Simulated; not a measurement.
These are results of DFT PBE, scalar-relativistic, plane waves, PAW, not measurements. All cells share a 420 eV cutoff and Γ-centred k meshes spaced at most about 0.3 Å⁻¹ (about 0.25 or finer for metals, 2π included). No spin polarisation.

All energies are static (0 K, no zero-point motion).

Compare these two cells of Zr6GeRu, each relaxed at this level.

A. Space group R-3 (No. 148), trigonal, a = 7.983 Å, c = 8.908 Å. Around Zr lie 2 Zr at 2.72–2.83 Å, 1 Ru at 2.80 Å, 2 Ge at 3.05–3.12 Å, 6 Zr at 3.26–3.28 Å, 1 Ru at 3.30 Å and 2 Zr at 3.65 Å; Ge is surrounded by 12 Zr at 3.05–3.12 Å; Ru has 6 Zr at 2.80 Å and 6 Zr at 3.30 Å.

B. Space group Pm-3 (No. 200), cubic, a = 5.445 Å. Zr is surrounded by 2 Zr at 2.68–2.77 Å, 2 Ru at 3.03 Å, 2 Ge at 3.05 Å and 8 Zr at 3.33 Å; Ge has 12 Zr at 3.05 Å; Ru is surrounded by 12 Zr at 3.03 Å.

Question: Which would you expect to be lower, and how large is the difference?

Answer: A is lower, by 17 meV/atom. A has space group R-3 (No. 148), 20.5 Å³/atom and no gap on its mesh; B has space group Pm-3 (No. 200), 20.2 Å³/atom and no gap. Origin: A, invented, then shaken at random and relaxed again; B, invented. The lowest form computed isn't among them: it has space group P4/mmm (No. 123), 20.5 Å³/atom and lies 12 meV/atom below the best shown.

The k mesh leaves some 4 meV/atom of noise in the energy of each metallic cell. Cells relaxed within their symmetry can be saddle points. Some types were kept out of the candidates beforehand, so the set may lack a known form.
